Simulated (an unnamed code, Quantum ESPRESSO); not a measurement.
# Work function of Ti(0001), 4 layers, one monolayer of Pd on top sites, part 2 of 8

How much energy does it take to lift an electron out of Ti(0001), 4 layers, one monolayer of Pd on top sites, and how far do the settings matter?

Quantum ESPRESSO 7.5; plane-wave DFT, PBE, GBRV ultrasoft pseudopotentials; geometry and cross-check by the unnamed code with PAW datasets.

So far. Step 2 (Geometry from the unnamed code): The relaxation lowers the energy by 172 meV an atom. Held were the atoms numbered 1 and 2; the forces quoted are those on the free ones.

**3. Self-consistent run**

The two faces differ, so the slab has a dipole. tefield with eamp = 0 and dipfield cancel the false field of the periodic images; the ramp (emaxpos, eopreg) must lie in the vacuum. pw.x drops all symmetry for this, which costs k-points.

Level of this step: plane-wave DFT, PBE, GBRV ultrasoft pseudopotentials (Quantum ESPRESSO 7.5).

Contents of scf.in:

```
&control
  prefix = 'scf'
  outdir = './out'
  pseudo_dir = './pseudo'
  calculation = 'scf'
  tprnfor = .true.
  tefield = .true.
  dipfield = .true.
/
&system
  ibrav = 0
  nat = 5
  ntyp = 2
  ecutwfc = 40
  ecutrho = 200
  occupations = 'smearing'
  smearing = 'mv'
  degauss = 0.02
  edir = 3
  emaxpos = 0.97
  eopreg = 0.04
  eamp = 0.0
/
&electrons
  conv_thr = 1e-07
  mixing_beta = 0.4
  electron_maxstep = 120
  mixing_mode = 'local-TF'
/
ATOMIC_SPECIES
  Ti  47.8670  ti_pbe_v1.4.uspp.F.UPF
  Pd  106.4200  pd_pbe_v1.4.uspp.F.UPF
CELL_PARAMETERS angstrom
  2.95000000002073 0.00000000000000 0.00000000000000
  1.47500000001037 2.55477494118205 0.00000000000000
  0.00000000000000 0.00000000000000 26.02690000000000
ATOMIC_POSITIONS crystal
  Ti  0.666666666667 0.666666666667 0.318900829500
  Ti  0.000000000000 0.000000000000 0.408896180500
  Ti  0.666666666667 0.666666666667 0.499937770307
  Ti  -0.000000000000 0.000000000000 0.586778367119
  Pd  -0.000000000000 0.000000000000 0.674749863443
K_POINTS automatic
  12 12 1 0 0 0
```

Launch:

```console
$ OMP_NUM_THREADS=1 mpirun -n 4 pw.x -nk 4 -in scf.in > scf.out
```

The program printed:

```text
Program PWSCF v.7.5 starts
[citation notice left out]

     Parallel version (MPI & OpenMP), running on       4 processor cores
     Number of MPI processes:                 4
     Threads/MPI process:                     1

     MPI processes distributed on     1 nodes
[...]
Current dimensions of program PWSCF are:
     Max number of different atomic species (ntypx) = 10
     Max number of k-points (npk) =  40000
     Max angular momentum in pseudopotentials (lmaxx) =  4
     Presently no symmetry can be used with electric field

     K-points division:     npool     =       4
     Subspace diagonalization in iterative solution of the eigenvalue problem:
     a serial algorithm will be used

     G-vector sticks info
     --------------------
     sticks:   dense  smooth     PW     G-vecs:    dense   smooth      PW
     Sum         433     349    121                63437    45343    8995

     Using Slab Decomposition

     bravais-lattice index     =            0
     lattice parameter (alat)  =       5.5747  a.u.
     unit-cell volume          =    1323.7126 (a.u.)^3
     number of atoms/cell      =            5
     number of atomic types    =            2
     number of electrons       =        64.00
     number of Kohn-Sham states=           38
     kinetic-energy cutoff     =      40.0000  Ry
     charge density cutoff     =     200.0000  Ry
     scf convergence threshold =      1.0E-07
     mixing beta               =       0.4000
     number of iterations used =            8  local-TF  mixing
     Exchange-correlation=  SLA  PW   PBX  PBC
                           (   1   4   3   4   0   0   0)

     celldm(1)=   5.574692  celldm(2)=   0.000000  celldm(3)=   0.000000
     celldm(4)=   0.000000  celldm(5)=   0.000000  celldm(6)=   0.000000

     crystal axes: (cart. coord. in units of alat)
               a(1) = (   1.000000   0.000000   0.000000 )
               a(2) = (   0.500000   0.866025   0.000000 )
               a(3) = (   0.000000   0.000000   8.822678 )

     reciprocal axes: (cart. coord. in units 2 pi/alat)
               b(1) = (  1.000000 -0.577350  0.000000 )
               b(2) = (  0.000000  1.154701  0.000000 )
               b(3) = (  0.000000  0.000000  0.113344 )

     PseudoPot. # 1 for Ti read from file:
     ./pseudo/ti_pbe_v1.4.uspp.F.UPF
     Pseudo is Ultrasoft + core correction, Zval = 12.0
     Generated by new atomic code, or converted to UPF format
     Using radial grid of  851 points,  6 beta functions with:
                l(1) =   0
                l(2) =   0
                l(3) =   1
                l(4) =   1
                l(5) =   2
                l(6) =   2
     Q(r) pseudized with  6 coefficients,  rinner =    1.000   1.000   1.000
                                                       1.000   1.000

     PseudoPot. # 2 for Pd read from file:
     ./pseudo/pd_pbe_v1.4.uspp.F.UPF
     Pseudo is Ultrasoft + core correction, Zval = 16.0
     Generated by new atomic code, or converted to UPF format
     Using radial grid of  887 points,  6 beta functions with:
                l(1) =   0
                l(2) =   0
                l(3) =   1
                l(4) =   1
                l(5) =   2
                l(6) =   2
     Q(r) pseudized with  8 coefficients,  rinner =    1.130   1.130   1.130
                                                       1.130   1.130

     atomic species   valence    mass     pseudopotential
     Ti               12.00    47.86700     Ti( 1.00)
     Pd               16.00   106.42000     Pd( 1.00)

     No symmetry found

   Cartesian axes

     site n.     atom                  positions (alat units)
         1        Ti     tau(   1) = (   1.0000000   0.5773503   2.8135593  )
         2        Ti     tau(   2) = (   0.0000000   0.0000000   3.6075593  )
         3        Ti     tau(   3) = (   1.0000000   0.5773503   4.4107900  )
         4        Ti     tau(   4) = (   0.0000000   0.0000000   5.1769566  )
         5        Pd     tau(   5) = (   0.0000000   0.0000000   5.9531008  )

     number of k points=    74  Marzari-Vanderbilt smearing, width (Ry)=  0.0200
                       cart. coord. in units 2pi/alat
        k(    1) = (   0.0000000   0.0000000   0.0000000), wk =   0.0138889
        k(    2) = (   0.0000000   0.0962250   0.0000000), wk =   0.0277778
        k(    3) = (   0.0000000   0.1924501   0.0000000), wk =   0.0277778
        k(    4) = (   0.0000000   0.2886751   0.0000000), wk =   0.0277778
        k(    5) = (   0.0000000   0.3849002   0.0000000), wk =   0.0277778
        k(    6) = (   0.0000000   0.4811252   0.0000000), wk =   0.0277778
        k(    7) = (   0.0000000  -0.5773503   0.0000000), wk =   0.0138889
        k(    8) = (   0.0833333  -0.0481125   0.0000000), wk =   0.0277778
        k(    9) = (   0.0833333   0.0481125   0.0000000), wk =   0.0277778
        k(   10) = (   0.0833333   0.1443376   0.0000000), wk =   0.0277778
[...]
k(   74) = (  -0.5000000  -0.2886751   0.0000000), wk =   0.0138889

     Dense  grid:    63437 G-vectors     FFT dimensions: (  25,  25, 225)

     Smooth grid:    45343 G-vectors     FFT dimensions: (  24,  24, 200)

     Check: negative core charge=   -0.000003

     Initial potential from superposition of free atoms

     starting charge      59.4998, renormalised to      64.0000

     negative rho (up, down):  9.464E-02 0.000E+00

     Adding external electric field

     Computed dipole along edir(3) :
        Dipole               -7.3118 Ry au,        -18.5847 Debye
        Dipole field         -0.0694 Ry au,

        Potential amp.        6.5549 Ry
        Total length         47.2164 bohr

     Starting wfcs are   52 randomized atomic wfcs

     Self-consistent Calculation

     iteration #  1     ecut=    40.00 Ry     beta= 0.40
     Davidson diagonalization with overlap
     c_bands:  1 eigenvalues not converged
     c_bands:  1 eigenvalues not converged
     ethr =  1.00E-02,  avg # of iterations = 16.9

     negative rho (up, down):  6.310E-01 0.000E+00

     Adding external electric field

     Computed dipole along edir(3) :
        Dipole               12.9613 Ry au,         32.9444 Debye
        Dipole field          0.1230 Ry au,

        Potential amp.      -11.6195 Ry
        Total length         47.2164 bohr

[...]
Dipole               -0.0023 Ry au,         -0.0059 Debye
[...]
total energy              =    -675.62002236 Ry
     estimated scf accuracy    <       0.00031939 Ry

     iteration # 95     ecut=    40.00 Ry     beta= 0.40
[...]
negative rho (up, down):  8.790E-02 0.000E+00

[...]
Dipole               -0.0033 Ry au,         -0.0083 Debye
[...]
total energy              =    -675.62002485 Ry
     estimated scf accuracy    <       0.00001719 Ry

     iteration # 96     ecut=    40.00 Ry     beta= 0.40
[...]
c_bands:  1 eigenvalues not converged
[...]
negative rho (up, down):  8.787E-02 0.000E+00

[...]
Dipole               -0.0049 Ry au,         -0.0124 Debye
[...]
total energy              =    -675.62002482 Ry
     estimated scf accuracy    <       0.00007911 Ry

     iteration # 97     ecut=    40.00 Ry     beta= 0.40
[...]
negative rho (up, down):  8.785E-02 0.000E+00

[...]
Dipole               -0.0040 Ry au,         -0.0102 Debye
[...]
total energy              =    -675.62002566 Ry
     estimated scf accuracy    <       0.00000175 Ry

     iteration # 98     ecut=    40.00 Ry     beta= 0.40
[...]
negative rho (up, down):  8.787E-02 0.000E+00

[...]
Dipole               -0.0043 Ry au,         -0.0109 Debye
[...]
total energy              =    -675.62002586 Ry
     estimated scf accuracy    <       0.00001726 Ry

     iteration # 99     ecut=    40.00 Ry     beta= 0.40
[...]
negative rho (up, down):  8.789E-02 0.000E+00

[...]
Dipole               -0.0048 Ry au,         -0.0122 Debye
[...]
total energy              =    -675.62002590 Ry
     estimated scf accuracy    <       0.00000277 Ry

     iteration #100     ecut=    40.00 Ry     beta= 0.40
[...]
negative rho (up, down):  8.790E-02 0.000E+00

[...]
Dipole               -0.0049 Ry au,         -0.0125 Debye
[...]
total energy              =    -675.62002591 Ry
     estimated scf accuracy    <       0.00000042 Ry

     iteration #101     ecut=    40.00 Ry     beta= 0.40
[...]
negative rho (up, down):  8.790E-02 0.000E+00

[...]
Dipole               -0.0049 Ry au,         -0.0124 Debye
[...]
total energy              =    -675.62002592 Ry
     estimated scf accuracy    <       0.00000011 Ry

     iteration #102     ecut=    40.00 Ry     beta= 0.40
[...]
negative rho (up, down):  8.790E-02 0.000E+00

[...]
Dipole               -0.0062 Ry au,         -0.0157 Debye
[...]
End of self-consistent calculation

          k = 0.0000 0.0000 0.0000 (  5715 PWs)   bands (ev):

   -53.2435 -53.2413 -53.0447 -52.9858 -46.5275 -46.0787 -46.0787 -29.7299
   -29.6435 -29.3462 -29.2105 -29.2104 -29.2066 -29.2066 -29.0968 -29.0275
   -29.0275 -28.9808 -28.9808  -2.1836  -1.5403  -0.7507   0.1298   0.8485
     1.1849   1.3442   1.3442   1.9132   1.9132   3.6121   4.0661   4.1640
     4.3851   4.3851   4.4578   4.4579   4.5401   4.5430

          k = 0.0000 0.0962 0.0000 (  5701 PWs)   bands (ev):

   -53.2387 -53.2363 -53.0397 -52.9824 -46.5263 -46.0883 -46.0811 -29.7197
   -29.6379 -29.3536 -29.2436 -29.2313 -29.2178 -29.2141 -29.1017 -29.0496
   -29.0352 -29.0078 -28.9861  -1.9950  -1.3595  -0.5931   0.2418   0.9676
     1.2562   1.3184   1.4482   1.7502   1.8884   3.5736   3.8607   4.0642
     4.2672   4.2786   4.4900   4.5145   4.5752   4.6321

          k = 0.0000 0.1925 0.0000 (  5696 PWs)   bands (ev):

   -53.2255 -53.2228 -53.0259 -52.9734 -46.5232 -46.1145 -46.0877 -29.6922
   -29.6231 -29.3898 -29.3311 -29.2824 -29.2377 -29.2345 -29.1495 -29.0829
   -29.0744 -29.0559 -29.0007  -1.4600  -0.8626  -0.1906   0.4943   1.0662
     1.2605   1.4126   1.7312   1.7810   1.8333   3.3075   3.5034   3.7919
     3.9481   4.1028   4.3869   4.5420   4.7364   4.8462

          k = 0.0000 0.2887 0.0000 (  5682 PWs)   bands (ev):

   -53.2075 -53.2042 -53.0066 -52.9615 -46.5189 -46.1501 -46.0967 -29.6580
   -29.6045 -29.4741 -29.4447 -29.3303 -29.2650 -29.2622 -29.2389 -29.1542
   -29.0983 -29.0835 -29.0213  -0.6975  -0.2544   0.1999   0.5918   0.9356
     1.4169   1.7206   1.8534   2.1759   2.1864   2.9242   3.2073   3.4265
     3.6763   4.0492   4.3548   4.4229   4.7956   5.0647

          k = 0.0000 0.3849 0.0000 (  5658 PWs)   bands (ev):

   -53.1895 -53.1855 -52.9863 -52.9505 -46.5146 -46.1856 -46.1056 -29.6385
   -29.5975 -29.5662 -29.5504 -29.3835 -29.3197 -29.2924 -29.2895 -29.1986
   -29.1202 -29.1106 -29.0422  -0.2192   0.1556   0.2928   0.6975   1.2013
     1.6319   1.7348   2.1465   2.5334   2.6608   2.6620   2.9860   3.2377
     3.7515   4.2017   4.4302   4.5482   4.6461   5.1124

          k = 0.0000 0.4811 0.0000 (  5634 PWs)   bands (ev):

   -53.1763 -53.1717 -52.9703 -52.9434 -46.5115 -46.2115 -46.1122 -29.6649
   -29.6431 -29.6247 -29.5731 -29.4130 -29.3709 -29.3124 -29.3092 -29.2109
   -29.1424 -29.1301 -29.0577  -0.2256  -0.0732   0.6608   1.1113   1.4358
     1.5673   1.7272   1.9887   2.4493   2.8136   2.9896   3.0422   3.6255
     3.9322   4.5162   4.5838   4.7136   4.8476   5.0748

[...]
the Fermi energy is     3.7180 ev

!    total energy              =    -675.62002587 Ry
     estimated scf accuracy    <       0.00000005 Ry
     smearing contrib. (-TS)   =      -0.00222254 Ry
     internal energy E=F+TS    =    -675.61780334 Ry

     The total energy is F=E-TS. E is the sum of the following terms:
     one-electron contribution =   -4991.02528506 Ry
     hartree contribution      =    2499.21021309 Ry
     xc contribution           =    -103.33203069 Ry
     ewald contribution        =    1919.52929897 Ry
     electric field correction =       0.00000036 Ry

     convergence has been achieved in 102 iterations

     negative rho (up, down):  8.790E-02 0.000E+00

     Forces acting on atoms (cartesian axes, Ry/au):

     atom    1 type  1   force =     0.00000007    0.00000001    0.02347089
     atom    2 type  1   force =     0.00000000    0.00000019   -0.02359746
     atom    3 type  1   force =    -0.00000012   -0.00000028    0.00145514
     atom    4 type  1   force =    -0.00000000    0.00000002   -0.00324156
     atom    5 type  2   force =     0.00000005    0.00000005    0.00191299

     Total force =     0.033526     Total SCF correction =     0.001603

[...]
=------------------------------------------------------------------------------=
   JOB DONE.
=------------------------------------------------------------------------------=
[key lines of the parts left out:]
Dipole field         -0.0001 Ry au,
```

Numbers from this step:

| Property | Result |
| --- | --- |
| free energy | -9192.2787 eV |
| Fermi energy | 3.718 eV |
| dipole along the normal | -0.003269 e·Å |

By routine:

```csv
routine,calls
PWSCF,1
electrons,1
c_bands,102
cegterg,1959
h_psi,9243
fftw,473702
vloc_psi,9243
sum_band,102
calbec,11257
add_vuspsi,9243
s_psi,9243
h_psi:calbec,9243
mix_rho,102
ffts,10370
```

The run needed 102 iterations to bring the estimated error under 1e-07 Ry; the largest force on any atom, held or free, is 0.61 eV/Å.

**4. Potential by pp.x**

plot_num = 11 writes the bare and Hartree potential. It leaves out exchange and correlation, which fade slowly, so it flattens close to the surface.

Contents of pot.in:

```
&inputpp
  prefix = 'scf'
  outdir = './out'
  filplot = 'pot.dat'
  plot_num = 11
/
```

Launch:

```console
$ OMP_NUM_THREADS=1 mpirun -n 4 pp.x -in pot.in > pot.out
```

The program printed:

```text
[banner, memory and clock lines left out]
Program POST-PROC v.7.5 starts

          URL

     ./out/scf.save/

     IMPORTANT: XC functional enforced from input :
     Exchange-correlation= PBE
                           (   1   4   3   4   0   0   0)
     Any further DFT definition will be discarded
     Please, verify this is what you really want

     Check: negative core charge=   -0.000003

     negative rho (up, down):  8.790E-02 0.000E+00

     Adding external electric field

     Computed dipole along edir(3) :
        Dipole               -0.0062 Ry au,         -0.0157 Debye
        Dipole field         -0.0001 Ry au,

        Potential amp.        0.0055 Ry
        Total length         47.2164 bohr

     Calling punch_plot, plot_num =  11

     Adding external electric field

     Computed dipole along edir(3) :
        Dipole               -0.0062 Ry au,         -0.0157 Debye
        Dipole field         -0.0001 Ry au,

        Potential amp.        0.0055 Ry
        Total length         47.2164 bohr

     Writing data to file  pot.dat
     Message from routine chdens:
     namelist plot not found or invalid, exiting
```

Read from the output:

| Quantity | Value |
| --- | --- |
| slope of the potential above | 1.08e-4 eV/Å |
| upper vacuum line continued to the top atoms, over the Fermi level | 4.515 eV |
| work function of the lower face | 4.437 eV |
| slope of the potential below | -7.53e-4 eV/Å |
| lower vacuum line continued to the bottom atoms, over the Fermi level | 4.432 eV |

The potential energy, planar mean oscillates, so the rows of the table below give means over windows of 2.31 Å about each position, cut where the curve ends. Its maxima inside the range that stand out by 2 % of the span (Å: eV): 9.5: -0.181, 11.8: -0.259, 14.1: -0.849, 16.4: 0.258. Its minima: 8.3: -19.6, 10.6: -19.4, 13.0: -19.2, 15.3: -19.6, 17.6: -9.89.

Electrostatic potential energy of an electron, with the sawtooth; zero at the Fermi level. The potential energy, planar mean by z; means over each step:

z (Å), potential energy, planar mean (eV) and a bar from the least value:
```
     1.16        4.4 ##############################
     3.46        4.4 ##############################
     5.77        3.9 #############################
     8.08       -8.7 #
    10.39       -8.7 #
    12.70       -8.7 #
    15.01       -9.1 
    17.32       -4.8 ##########
    19.63        3.9 #############################
    21.94        4.5 ##############################
    24.25        4.5 ##############################
```

Electrostatic potential energy in the ca plane at fractional y = 0.000, with atoms of Ti and Pd within 0.2 Å of it. With pseudopotentials it is smooth inside the atoms' cores, unlike the true potential.

Values in eV, 5 rows by 16 columns, each cell a mean:
```
  0 -13 -57  -9   0   0 -34 -44 -14 -30  -5   4   4   5   5   5
 -6  -2 -10  -1  -7  -4  -6  -8  -1  -8   2   4   5   5   5   5
-10   0  -2   0 -11  -6  -1  -1   2   0   3   4   5   5   5   5
 -3  -5 -24  -3  -4  -2 -13 -18  -6 -16   0   4   4   5   5   5
  1 -18 -67 -12   1   0 -42 -53 -17 -35  -7   4   4   5   5   5
```
Columns run along c (16.0 Å, from fractional 0.32 to 0.94 of the cell; values clipped at the 3rd and 97th percentile), rows up along a (3.0 Å). Atoms in or near the plane, at fractional coordinates: Ti at (0.41, 0.00), Ti at (0.59, 0.00), Pd at (0.67, 0.00).

The vacuum is flat to 0.8 meV/Å, so its level is well defined. Inside the slab the curve depends on the local part of the pseudopotentials; only the vacuum level has a meaning of its own.

**5. Macroscopic average**

A running mean over one period damps the atomic wiggles and leaves the mean of this pseudopotential's potential.

Contents of avg.in:

```
1
pot.dat
1.0
444
3
4.4263055017
```

Launch:

```console
$ OMP_NUM_THREADS=1 average.x < avg.in > avg.out
```

The program printed:

```text
[banner, memory and clock lines left out]
Program AVERAGE v.7.5 starts

          URL

     Reading header from file  pot.dat
     Reading data from file  pot.dat
     Output written to file avg.dat

[...]
```

The potential energy (planar mean) oscillates, so the rows of the table below give means over windows of 2.34 Å about each position, cut where the curve ends. Its maxima inside the range that stand out by 2 % of the span (Å: eV): 9.5: -0.188, 11.8: -0.248, 14.1: -0.835, 16.5: 0.315. Its minima: 8.3: -19.6, 10.7: -19.4, 13.0: -19.3, 15.3: -19.6, 17.6: -9.88.

Electrostatic potential energy of an electron, with the sawtooth; zero at the Fermi level; window 2.3423 Å. The potential energy by z; means over each step:

```csv
z (Å),planar mean (eV),running mean (eV)
1.17,4.44,4.44
3.51,4.43,4.43
5.85,3.83,3.11
8.19,-8.73,-7.62
10.53,-8.64,-8.60
12.87,-8.68,-8.75
15.21,-8.89,-8.84
17.55,-4.48,-4.22
19.89,4.20,3.53
22.23,4.51,4.51
24.57,4.51,4.51
```

Where the running mean is not flat inside, average.x's window, rounded to the grid, doesn't match the spacings there.

(Part 2 of 8 ends here.)

[Logs are printed without paths, hosts, clocks, repeated set-up lines and the standing remarks that a program may print on its own settings, such as how far it seeks lower states.]

[Hosts, paths, dates, database ids (printed as entryN), source tags and the programs' standing remarks are cut or masked in the printed files.]

[Maps of the electrostatic potential energy from the unnamed code leave out the sawtooth potential of an applied field or a dipole correction, so their vacuum need not be flat; planar profiles and work functions include it.]
